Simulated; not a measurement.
## Trial structures of In3B2H3: starts and ends

Method: DFT PBE, scalar-relativistic, plane waves, PAW. All cells share a 420 eV cutoff and Γ-centred k meshes spaced about 0.3 Å⁻¹ or finer (0.25 for metals, 2π included). No spin polarisation in the final relaxations.

Each guess was relaxed in cell and atoms at zero pressure, within the symmetry of its start. These are static total energies at zero pressure. Coordination counts B or H atoms around In (for each partner element, those within 1.25 times its shortest distance or 1.15 times the sum of covalent radii, where it is the nearest in units of that sum or under 1.3; a plus sign parts groups by distance over the sum of covalent radii; the shortest distance is added where it exceeds 1.18 times the sum of covalent radii; a slash parts the counts of unlike sites).

```tsv
guess	made from	start group	V start (Å³/atom)	end group	V end (Å³/atom)	coordination at the end	gap on mesh (eV)	E over the lowest end (meV/atom)
1	random cell	P-6m2	16.3	P-6m2	22.0	In 2	0	37
2	random cell	Cmmm	17.0	Cmmm	14.4	In 2/4+8 from 4.7 Å	0	0
3	random cell	P4/mmm	15.5	?	?	?	?	?
4	random cell	Cmmm	14.4	Cmmm	16.5	In 2/4	0	208
```

Guess 3 as it starts:

```xyz
8
Lattice="4.6199 0.0000 0.0000 0.0000 4.6199 0.0000 0.0000 0.0000 5.8275" Properties=species:S:1:pos:R:3 pbc="T T T"
In    2.3100    0.0000    0.0000
In    0.0000    2.3100    0.0000
In    0.0000    0.0000    0.0000
B     2.3100    2.3100    0.0000
B     2.3100    2.3100    2.9137
H     2.3100    0.0000    2.9137
H     0.0000    2.3100    2.9137
H     0.0000    0.0000    2.9137
```

Question: Predict the end of this guess and its energy over the lowest end.

Answer: It ends in space group P4/mmm (No. 123), with a = 5.896 Å, c = 3.546 Å, 15.4 Å³/atom and no gap. It lies 209 meV/atom over the lowest end, within the noise of guess 4 and so the highest of the set. The shortest distance is 1.77 Å (In–H and B–B) in this end and 1.39 Å (B–H) in the lowest (guess 2). This end holds B–B chains (shortest 1.77 Å); the lowest (guess 2) holds B–B pairs (shortest 1.61 Å).

```
In B H
1.0
     5.89578    0.00000    0.00000
     0.00000    5.89578    0.00000
     0.00000    0.00000    3.54614
In B H
3 2 3
Direct
  0.50000 0.00000 0.00000
  0.00000 0.50000 0.00000
  0.00000 0.00000 0.00000
  0.50000 0.50000 0.00000
  0.50000 0.50000 0.50000
  0.50000 0.00000 0.50000
  0.00000 0.50000 0.50000
  0.00000 0.00000 0.50000
```

Energies over the elements count from the elements' standard structures at the same level (H₂ as a molecule), with no fitted energy shifts.

Question: Is the lowest end bound against the elements?

Answer: No: its formation energy is +0.50 eV/atom. It can't be a ground state, since the elements alone are lower.

The k mesh leaves some 4 meV/atom of noise in the energy of each metallic cell. With hydrogen, zero-point motion can shift formation energies by some tens of meV/atom. Cells relaxed within their symmetry can be saddle points. A lower structure may well exist outside this small set. Some types were kept out of the candidates beforehand, so the set may lack a known form.

Timing: 8 of the runs behind this (inputs of 8 atoms; 1 unconverged or failed) lasted 27 s to 2.3 min of wall time each (median 63 s), on one thread of Intel Xeon at 2.7 GHz. Launch command: `dft run input.yaml --threads 1 --pin off --max-ram 2560MiB --backend cpu --events-out ev --progress --plain --runs-dir out`. The hosts were shared with other jobs. The program was a development build.
